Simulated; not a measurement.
Structure: InGa3N4, ordered on the zincblende lattice (P-43m) with 8 atoms a cell, at its r2SCAN minimum. It is cubic, P-43m (No. 215); a = 4.623 Å in the conventional setting, 12.35 Å³ an atom. Around Ga lie 4 N at 1.97 Å; around N lie 3 Ga at 1.97 Å and 1 In at 2.12 Å; around In lie 4 N at 2.12 Å.

```yaml
crystal:
  lattice:
    - [4.62301, 0.00000, 0.00000]
    - [0.00000, 4.62301, 0.00000]
    - [0.00000, 0.00000, 4.62301]
  atoms:
    - { symbol: Ga, position: [0.50000, 0.00000, 0.00000] }
    - { symbol: N, position: [0.76450, 0.23550, 0.23550] }
    - { symbol: Ga, position: [0.00000, 0.50000, 0.00000] }
    - { symbol: N, position: [0.23550, 0.76450, 0.23550] }
    - { symbol: Ga, position: [0.00000, 0.00000, 0.50000] }
    - { symbol: N, position: [0.23550, 0.23550, 0.76450] }
    - { symbol: In, position: [0.50000, 0.50000, 0.50000] }
    - { symbol: N, position: [0.76450, 0.76450, 0.76450] }
```

4 runs of a plane-wave code on this cell differ in the functional (and in the settings that go with it). Levels are in eV from each run's valence top; v1 is the last filled band, c1 the first empty one.

Run A, mean stress -0.5 GPa (compression positive):
```
point     v4     v3     v2     v1    c1    c2
    Γ  -2.65   0.00   0.00   0.00  2.14  4.38
    X  -1.74  -1.74  -1.19  -1.19  5.15  5.29
    M  -1.57  -1.02  -0.79  -0.79  6.56  7.29
```

Run B, mean stress +5.5 GPa (compression positive):
```
point     v4     v3     v2     v1    c1    c2
    Γ  -2.44   0.00   0.00   0.00  1.01  3.33
    X  -1.61  -1.61  -1.09  -1.09  3.91  4.05
    M  -1.46  -0.95  -0.71  -0.71  5.12  5.78
```

Run C, mean stress -0.7 GPa (compression positive):
```
point     v4     v3     v2     v1    c1    c2
    Γ  -2.67   0.00   0.00   0.00  2.81  5.09
    X  -1.77  -1.77  -1.21  -1.21  5.88  6.01
    M  -1.59  -1.04  -0.81  -0.81  7.31  8.03
```

Run D, mean stress 0.0 GPa (compression positive):
```
point     v4     v3     v2     v1    c1    c2
    Γ  -2.51   0.00   0.00   0.00  1.37  3.72
    X  -1.66  -1.66  -1.12  -1.12  4.34  4.49
    M  -1.51  -0.98  -0.73  -0.73  5.61  6.34
```

**Question.** Match the runs to PBE, r2SCAN, HSE06, PBE0.

**Answer.** A is HSE06, B is PBE, C is PBE0, D is r2SCAN. In order of the gap: PBE 1.01, r2SCAN 1.37, HSE06 2.14, PBE0 2.81 eV. The stress vanishes for r2SCAN, which relaxed the cell.

(Calculated; spin-unpolarised; the phase may be known or hypothetical.)

Spin-orbit coupling is left out, which matters wherever the heavy atoms make up the band edges.

The stress of a hybrid is loosely converged in these runs.

The meshes of the hybrids are coarse, so their gaps aren't converged to the digits shown.

Wall-clock times with 8 atoms in the input: PBE band structure, 2.6 s; r2SCAN single point, 3.3 s; PBE relaxation, 9.2 s; r2SCAN relaxation, 11 s; PBE0 single point, 33 s; HSE06 single point, 36 s. They ran on 4 threads of Intel Xeon 6975P-C (Granite Rapids). Launch command: `dft run input.yaml --threads 4 --pin off --max-ram 6451MiB --backend cpu --events-out ev --progress --plain --runs-dir out`. This isn't a like-for-like benchmark. The hosts were shared, and the program was a development build.
